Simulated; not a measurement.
The elements of this relaxed trial crystal are hidden behind letters.

```
lattice vectors (Å)
   6.8285    0.0000    0.0000
   0.0000    7.4378    0.0000
   0.0000    0.0000    6.0536
fractional positions
X 0.1382 0.7500 0.2651
X 0.6382 0.7500 0.2349
X 0.6600 0.5465 0.6362
X 0.6600 0.9535 0.6362
X 0.1600 0.9535 0.8638
X 0.1600 0.5465 0.8638
X 0.8618 0.2500 0.7349
X 0.3618 0.2500 0.7651
X 0.8400 0.0465 0.1362
X 0.3400 0.0465 0.3638
X 0.8400 0.4535 0.1362
X 0.3400 0.4535 0.3638
Z 0.9722 0.7500 0.6196
Z 0.4722 0.7500 0.8804
Z 0.0278 0.2500 0.3804
Z 0.5278 0.2500 0.1196
```

All numbers below come from an electronic-structure code, DFT PBE, scalar-relativistic, plane waves, PAW. Plane waves to 420 eV, a 6×4×6 mesh through Γ for the 16-atom cell and 0.10 eV Gaussian smearing; no spin polarisation.

```
Space group                               : Pnma (No. 62)
Conventional cell                         : a = 6.828 Å, b = 7.438 Å, c = 6.054 Å
Volume per atom                           : 19.22 Å³
Density                                   : 5.19 g/cm³
Energy over the elements                  : −0.03 eV/atom
Gap on the 6×4×6 mesh of the 16-atom cell : 0 eV (a metal)
```

Energies are uncorrected and count from the elements' standard states at the same level.

Question: X is a p-block element of period 4 and Z is a p-block element of period 3. Which elements are they?

Answer: X = Ga, Z = P, so the formula is Ga3P. Density times volume gives a mean mass of 5.19 × 19.22/1.6605 = 60.1 u per atom, and this set has 60.0 u. Among the elements that the hints allow, noble gases aside, only these give it. Ga on a site of symmetry m has 1 P at 2.43 Å, 2 Ga at 2.67 Å, 2 Ga at 2.87 Å and 2 Ga at 3.10 Å; Ga on a site of symmetry 1 has 2 P at 2.47–2.62 Å, 3 Ga at 2.67–2.87 Å and 2 Ga at 3.03–3.10 Å; P is surrounded by 5 Ga at 2.43–2.62 Å.

Symmetry constrained the relaxation, so the result can be a saddle point. Another cell of the same search, in P-4m2, lies 87 meV/atom lower, so this cell isn't the stable form at this level.

Time and hardware: 3 of the runs behind this (PBE cell relaxation; inputs of 4 to 16 atoms) took 37 s to 13 min of wall time each, on one thread of Intel Xeon 6975P-C (Granite Rapids). Launch command: `dft run input.yaml --threads 1 --pin off --max-ram 2560MiB --backend cpu --events-out ev --progress --plain --runs-dir out`. The hosts were shared, so the times are rough. The program was a development build.
